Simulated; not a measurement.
A crystal relaxed with r2SCAN has space group Fm-3m (No. 225) and a = 8.409 Å.

```
atom  site       x       y       z
  Ba    8c  0.2500  0.7500  0.7500
  Xx    4a  0.0000  0.0000  0.0000
  Te    4b  0.5000  0.0000  0.0000
   O   24e  0.7295  0.0000  0.0000
```

With r2SCAN the gap is 4.17 eV and direct, at Γ. The HSE06 gap is direct at Γ: 5.22 eV. Meshes: r2SCAN 6×6×6, HSE06 4×4×4. r2SCAN's ε∞ is 3.7 in all directions.

Question: Which element is Xx?
A. Sr
B. Mg
C. Be
D. Ca

Answer: D. Xx is Ca: Ba2CaTeO6 built on the elpasolite prototype. Around Ba lie 12 O at 2.98 Å; around Ca lie 6 O at 2.27 Å; around Te lie 6 O at 1.93 Å; around O lie 1 Te at 1.93 Å and 1 Ca at 2.27 Å and 4 Ba at 2.98 Å.

Spin-unpolarised throughout. Whether this structure exists isn't addressed.

No spin-orbit coupling is included; it can move band edges with weight on the heavy atoms by tenths of an eV.

The meshes of the hybrids are coarse, so their gaps aren't converged to the digits shown.

Run times: 8 timed runs behind this (inputs of 10 atoms) needed 2.5 to 87 s of wall time each (median 13 s), on 4 threads of Arm Neoverse V2. For example: r2SCAN single point, 4.9 s; r2SCAN relaxation, 15 s; HSE06 single point, 84 s. This isn't a like-for-like benchmark. The hosts were shared, and the program was a development build.
